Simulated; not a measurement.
Theory: DFT PBE, scalar-relativistic, plane waves, PAW. All cells share a 420 eV cutoff and Γ-centred k meshes spaced at most about 0.3 Å⁻¹ (about 0.25 or finer for metals, 2π included). No spin polarisation.

Each guess is relaxed in cell and atoms at zero pressure, on a coarse mesh first where it starts far from rest and then on a converged one. The steps can't lower the symmetry of the start, but it can rise. Energies are static (0 K, no zero-point motion).

Two unrelaxed guesses for HfSi₅:

A.

```cif
data_structure
_symmetry_space_group_name_H-M 'P6/mmm'
_symmetry_Int_Tables_number 191
_cell_length_a 5.1597
_cell_length_b 5.1597
_cell_length_c 4.3015
_cell_angle_alpha 90.000
_cell_angle_beta 90.000
_cell_angle_gamma 120.000
_cell_volume 99.17
loop_
_atom_site_label
_atom_site_type_symbol
_atom_site_symmetry_multiplicity
_atom_site_Wyckoff_symbol
_atom_site_fract_x
_atom_site_fract_y
_atom_site_fract_z
_atom_site_occupancy
Hf1 Hf 1 a 0.00000 0.00000 0.00000 1
Si1 Si 3 g 0.50000 0.00000 0.50000 1
Si2 Si 2 c 0.33333 0.66667 0.00000 1
```

B.

```cif
data_structure
_symmetry_space_group_name_H-M 'P-6m2'
_symmetry_Int_Tables_number 187
_cell_length_a 3.0426
_cell_length_b 3.0426
_cell_length_c 15.2131
_cell_angle_alpha 90.000
_cell_angle_beta 90.000
_cell_angle_gamma 120.000
_cell_volume 121.97
loop_
_atom_site_label
_atom_site_type_symbol
_atom_site_symmetry_multiplicity
_atom_site_Wyckoff_symbol
_atom_site_fract_x
_atom_site_fract_y
_atom_site_fract_z
_atom_site_occupancy
Hf1 Hf 1 e 0.66667 0.33333 0.00000 1
Si1 Si 2 g 0.00000 0.00000 0.84119 1
Si2 Si 2 i 0.66667 0.33333 0.66848 1
Si3 Si 1 b 0.00000 0.00000 0.50000 1
```

Question: Do they relax into the same structure? If not, which is lower?

Answer: No. B ends lower, by 204 meV/atom. A: P6/mmm at 16.5 Å³/atom → P6/mmm (CaCu5 type) at 15.5 Å³/atom; B: P-6m2 at 20.3 Å³/atom → P-6m2 at 17.5 Å³/atom. Counting Si atoms around Hf (those within 1.25 times the shortest such distance or 1.15 times the sum of covalent radii; a plus sign parts nearer from farther groups), the end of A has Hf 6+12 and the end of B has Hf 6+2. The end of A holds Si–Si bonds in all directions (shortest 2.51 Å); the end of B holds Si–Si nets (shortest 2.39 Å). End of A. Conventional cell: a = 5.012 Å, c = 4.285 Å. Around Hf lie 6 Si at 2.89 Å and 12 Si at 3.30 Å; Si on a site of symmetry mmm is surrounded by 8 Si at 2.51–2.59 Å and 4 Hf at 3.30 Å; around Si on a site of symmetry -6m2 lie 6 Si at 2.59 Å, 3 Si at 2.89 Å and 3 Hf at 2.89 Å. End of B. Conventional cell: a = 3.561 Å, c = 9.561 Å. Hf is surrounded by 6 Si at 2.76 Å, 2 Si at 3.06 Å and 6 Hf at 3.56 Å; Si on a site of symmetry 3m is surrounded by 3 Si at 2.39 Å, 3 Hf at 2.76 Å and 1 Si at 2.95 Å; Si on a second site of symmetry 3m has 3 Si at 2.39 Å, 3 Si at 2.68 Å and 1 Hf at 3.06 Å; 1 more site not described.

Ends held by symmetry can be saddle points. Even the lowest of the cells shown lies +0.10 eV/atom against the elements. Spin–orbit coupling, which can matter for Hf, is left out. Some candidate types were left out of the draw beforehand, so a known form may be missing.
